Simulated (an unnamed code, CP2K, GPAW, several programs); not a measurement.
## Many methods on one cell: BiScO3 (cubic perovskite)

BiScO3, cubic perovskite, relaxed with r2SCAN in the unnamed code, was computed with several methods. Space group Pm-3m (No. 221), cubic; a = 4.038 Å in the conventional setting, 13.17 Å³ an atom. Bi has 12 O at 2.86 Å; Sc has 6 O at 2.02 Å; O has 2 Sc at 2.02 Å and 4 Bi at 2.86 Å. The cell comes from a prototype generator: it can be a known phase or a hypothetical one. Spin polarisation is off.

```
Bi Sc O
1.0
     4.03798    0.00000    0.00000
     0.00000    4.03798    0.00000
     0.00000    0.00000    4.03798
Bi Sc O
1 1 3
Cartesian
  0.0000 0.0000 0.0000
  2.0190 2.0190 2.0190
  2.0190 2.0190 0.0000
  2.0190 0.0000 2.0190
  0.0000 2.0190 2.0190
```

Gaps and times are for a single point on this cell; volume and bulk modulus come from each method's own relaxation or energy curve at fixed shape. Times are rough, from shared hosts (Arm Neoverse V2), and each method has its own mesh and cell size. A dagger marks a closed or tiny gap in a crystal that DFT finds insulating: a failure of the method or a wrong SCF state. Gaps from k meshes are read at a limited set of points (mesh, symmetry points, PBE's band edges), so each method's own least gap may be somewhat smaller. Minimal bases can be far off for gaps. GLLB-SC's gap includes the derivative discontinuity. d marks a direct gap, i an indirect one (no mark: not told apart), a dash a value that wasn't computed or didn't pass its checks.

```csv
method,kind,gap (eV),own volume (Å³/atom),bulk modulus (GPa),atoms computed,processor time
"light PBE (260 eV, its own mesh)",light plane-wave,0.64 i,–,–,5,0.81 s
PBE,semilocal,0.81 i,13.48,148,5,2.5 s
r2SCAN,semilocal,1.15 i,13.17,164,5,5.7 s
PBE/SZV (CP2K),small basis,overlap 0.18†,13.94,142,5,–
GLLB-SC (GPAW),model potential,2.57,–,–,5,–
PBE/DZVP (CP2K),small basis,0.61 i,13.60,145,5,–
```

Against r2SCAN (1.15 eV) and with closed or daggered gaps left aside, the nearest gap at the points sampled is that of PBE (-0.34 eV) and the farthest that of GLLB-SC (GPAW) (+1.43 eV). r2SCAN is only a yardstick of convenience: semilocal gaps usually lie below measured ones, which GLLB-SC and hybrids aim to mend.

Volumes against r2SCAN's: PBE +2.4 %, PBE/SZV (CP2K) +5.9 %, PBE/DZVP (CP2K) +3.3 %.

Spin-orbit coupling is left out; in compounds of Pb, Bi, Tl or Hg it can lower a gap by up to about 1 eV, split its edges or invert the bands.
